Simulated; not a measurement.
## Run, Cu2HgGeSe4

Input file of the program:

```yaml
crystal:
  lattice:
    - [0.0, 5.672016, 0.0]
    - [5.672016, 0.0, 0.0]
    - [2.836008, 2.836008, -5.555389]
  atoms:
    - { symbol: Ge, position: [0.5, 0.5, 0.0] }
    - { symbol: Se, position: [0.3973, 0.3973, 0.7236] }
    - { symbol: Se, position: [0.6027, 0.1209, 0.2764] }
    - { symbol: Se, position: [0.8791, 0.8791, 0.7236] }
    - { symbol: Se, position: [0.1209, 0.6027, 0.2764] }
    - { symbol: Cu, position: [0.75, 0.25, 0.5] }
    - { symbol: Cu, position: [0.25, 0.75, 0.5] }
    - { symbol: Hg, position: [0.0, 0.0, 0.0] }
  symmetry: { tolerance: 0.0003 }
kpoints:
  mp_grid: { grid: [5, 5, 5], shift: [0, 0, 0] }
  band_path:
    path:
      - [0.0, 0.0, 0.0]
      - [0.5, 0.5, 0.5]
      - [0.5, 0.5, 0.25]
      - [0.0, 0.5, 0.0]
      - [0.0, 0.0, 0.0]
      - [0.0, 0.0, -0.5]
      - [0.0, 0.36969654, -0.31515173]
      - [0.0, 0.63030346, 0.31515173]
      - [0.0, 0.0, 0.0]
      - [0.5, 0.5, 0.5]
      - [0.36969654, 0.63030346, 0.5]
    npoints: 6
magnetization:
  spin_polarized: false
scf:
  occupations: { method: gaussian, width: 0.0906 }
  lower_state_search: "off"
  max_iter: 200
hamiltonian:
  pseudopotentials: { kind: paw }
  xc: pbe
basis:
  ecutwfc: 420
  fft_grid_basis: typed
output:
  forces: true
  stress: true
  eigenvalues: true
  bader: true
  populations: true
  elf: true
  write_potential: true
  volumetric_format: npy
  dos:
    e_range: [-12, 8]
    de: 0.05
    projected: { site_lists: { Cu: [Cu], Ge: [Ge], Hg: [Hg], Se: [Se] } }
checkpoint:
  read: saved_state
```

The saved state is an earlier solution for the same cell, perhaps on another mesh. 

Parts of the output:

```
Pseudopotentials: kind: paw
Pseudopotential: Ge, paw, valence charge 14, recommended cutoff 420 eV (normal), Ge.paw
Pseudopotential: Se, paw, valence charge 16, recommended cutoff 420 eV (normal), Se.paw
Pseudopotential: Cu, paw, valence charge 19, recommended cutoff 420 eV (normal), Cu.paw
Pseudopotential: Hg, paw, valence charge 20, recommended cutoff 420 eV (normal), Hg.paw
Functional definition: PBE
  exchange = pbe_x(kappa = kappa, mu = beta*pi^2/3)
  correlation = pbe_c(beta = beta)
Crystal: 8 atoms, lattice volume = 178.727 Å³
Basis set: ecut = 420 eV, 3523 PW (Γ), exchange–correlation on 80×80×96 points (8 copies of the dense FFT grid, shifted against one another)
Bands: 82, of which v1, the nominal top of the filled ones, is band 68 counted from 1 (67 counted from 0)
Symmetry: 8 space group operations
Space group: I-42m (ITA 121), of the structure as read, at distance tolerance 1.7e-3 Å
k-points: 18 of 125 (time reversal used)
Initial density: read from a saved state, or passed on in memory by an earlier SCF of this step, an earlier step, the calling program or the single point that the run made first
Functional: x = pbe(κ = 0.804, μ = 0.2195), c = pbe(β = 0.0667)
SCF iter   1: F=—  Δρ=8.33e-4  dr2=1.15e-3
SCF iter   2: F=—  Δρ=7.41e-4  dr2=5.51e-4
SCF iter   3: F=—  Δρ=4.44e-4  dr2=2.99e-4
SCF iter   4: F=—  Δρ=1.46e-4  dr2=3.44e-5
SCF iter   5: F=—  Δρ=4.42e-5  dr2=3.61e-6
SCF iter   6: F=—  Δρ=1.97e-5  dr2=6.78e-7
SCF iter   7: F=-53236.7319 eV  Δρ=6.17e-6  dr2=6.93e-8
Free energy (F): -53236.7319 eV
Harris-Foulkes:  -53236.7319 eV  (|F-HF|=5.19e-8)
Internal energy: -53236.7306 eV  (E = F + TS)
E sigma→0 (E₀):  -53236.7312 eV
Entropy (-TS):   -0.0013 eV (-0.165 meV/atom)
Fermi energy:    9.8397 eV
--- Per-component energies (eV) ---
  E_band       = -3073.9331
  E_kinetic    = 1791.6853
  E_local      = -26234.3072  (includes V_loc(G=0)·N_el)
  E_nonlocal   = -1098.3748
  E_hartree    = 12108.7303
  E_xc         = -891.3925
  E_vxc        = -950.1983  (∫ρ·V_xc dr)
  E_paw        = -22945.6684  (= ΣΔE_a)
  E_vpaw       = -800.1557  (= ΣTr[D̂ρ^β])
  E_aug_tail   = -0.0004  (compensation charges beyond the density's cutoff)
  E_ewald      = -15967.4028
  E_smearing   = -0.0013  (= −TS)
--- Forces (eV/Å), atoms counted from 1 ---
  atom   1  Ge     0.0000     0.0000     0.0000
  atom   2  Se     0.5247     0.5247    -0.0707
  atom   3  Se     0.5247    -0.5247     0.0707
  atom   4  Se    -0.5247    -0.5247    -0.0707
  atom   5  Se    -0.5247     0.5247     0.0707
  atom   6  Cu     0.0000     0.0000     0.0000
  atom   7  Cu     0.0000     0.0000     0.0000
  atom   8  Hg     0.0000     0.0000     0.0000
--- Stress (GPa, compression-positive) ---
        5.3132       0.0000       0.0000
        0.0000       5.3132       0.0000
        0.0000       0.0000       4.7963
  P = ⅓ Tr σ = 5.1409 GPa (51.409 kbar)
--- Bader charges: 8 sites ---
  site symbol  charge [e]  shift [e]
     0     Ge      0.8329     0.0019
     1     Se     -0.4672     0.0015
     2     Se     -0.4672     0.0015
     3     Se     -0.4672     0.0015
     4     Se     -0.4671     0.0015
     5     Cu      0.3517     0.0006
     6     Cu      0.3517     0.0006
     7     Hg      0.3325     0.0031
```

Origin: a known structure type with other elements, at an estimated volume, so it need not be a known compound.

The run behind this (8 atoms in its input) took 2.8 min of wall time on one thread (processor not recorded). The program was a development build.
